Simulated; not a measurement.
## What DFT gives for HfSnS

```yaml
crystal:
  lattice:
    - [3.77191, 0.00261, 0.00425]
    - [0.00261, 3.75337, -0.00223]
    - [0.00934, -0.00490, 8.28618]
  atoms:
    - { symbol: Sn, position: [0.01715, 0.01552, 0.99255] }
    - { symbol: Sn, position: [0.48907, 0.51249, 0.98583] }
    - { symbol: Hf, position: [0.98212, 0.46945, 0.28540] }
    - { symbol: Hf, position: [0.45271, 0.00566, 0.72178] }
    - { symbol: S, position: [0.00061, 0.45089, 0.61605] }
    - { symbol: S, position: [0.48399, 0.97534, 0.38447] }
```

Method: BLYP, no spin polarisation; PAW, plane waves to 420 eV, 5×5×2 (shifted by 0, 0.5, 0.5 steps) mesh, fermi-dirac occupations (width 0.1 eV), atoms fixed.

(1) What do density and ELF say about some of the short contacts?

(2) Which atom feels the largest force, and which way?

(3) Is the cell too large or too small?

(4) Which orbitals make up the band edges?

(5) What is the band gap?

Origin: a cell with some sites substituted, so it need not be a known compound. Caveats: an odd or shifted mesh can miss the band edges, so this level's true gap may be smaller; no spin-orbit coupling, which can shift this gap by tenths of an eV; atoms or cell far from equilibrium; forces of this functional can be a tenth off on these datasets.

Answers

(1) Hf–S at 2.54 Å: least valence density 0.45 e/Å³ and ELF 0.28 there. Sn–Sn at 2.58 Å: least valence density 0.45 e/Å³ and ELF 0.43 there. Sn–Hf at 2.78 Å: least valence density 0.37 e/Å³ and ELF 0.36 there. These are pseudo-fields; inside the PAW spheres they differ from the all-electron ones.

(2) The largest is on Hf4: 2.91 eV/Å, components (1.46, -0.55, -2.46). It makes 100° with the line to a nearest neighbour, S5 at 2.54 Å.

(3) The pressure is 14.8 GPa (compression positive), so with the atoms held at these fractions the cell would first expand; the forces are large, so a full relaxation may end otherwise. The principal stresses 7.5, 17.1, 19.9 GPa differ, so its shape would change too.

(4) Within 0.7 eV of the edges, the states project mainly on Hf d (60 %) and Sn p (23 %) below the gap and on Hf d (76 %) above it.

(5) The gap on the k mesh is 0.33 eV; the mesh may miss the band edges, so the true gap of this level can be smaller.

The run behind this (6 atoms in its input) took 22 s (wall time) on 2 threads (processor not recorded). The program was a development build.
